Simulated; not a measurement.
# TiZn: single run

Launch command:

```bash
dft run input.yaml --threads 1 --pin off --max-ram 2560MiB --backend cpu --events-out ev --progress --plain --runs-dir out
```

Input:

```yaml
crystal:
  lattice:
    - [3.079373, 0.0, 0.0]
    - [0.0, 3.079373, 0.0]
    - [0.0, 0.0, 3.079373]
  atoms:
    - { symbol: Zn, position: [0.5, 0.5, 0.5] }
    - { symbol: Ti, position: [0.0, 0.0, 0.0] }
  symmetry: { tolerance: 0.0003 }
kpoints:
  mp_grid: { grid: [6, 6, 6], shift: [0, 0, 0] }
magnetization:
  spin_polarized: false
scf:
  occupations: { method: gaussian, width: 0.0318 }
  max_iter: 75
hamiltonian:
  pseudopotentials: { kind: paw }
  xc: r2scan
basis:
  ecutwfc: "400 K"
output:
  forces: true
  stress: true
  eigenvalues: true
```

Origin of the cell: a known structure type with other elements, at an estimated volume, so it need not be a known compound.

Output:

```
Error: inconsistent input (basis.ecutwfc, kpoints): the smallest per-k basis holds n_pw = 0 plane waves (k-point 1, counted from 0 among those solved) but the deck needs at least 13 band(s) per channel, and no run solves more bands than the smallest per-k basis has plane waves; raise basis.ecutwfc until the smallest per-k basis, which caps the automatic band count, holds at least 13 plane waves
```

Task: What is wrong with this input?

Result: It holds a cutoff in the wrong unit: `basis.ecutwfc` typed as "400 K". The input was rejected before any iteration.

Time and hardware: the run behind this (2 atoms in its input) lasted 0.15 s of wall time on one thread of Arm Neoverse V2. The host was shared, so the time is rough. The program was a development build.
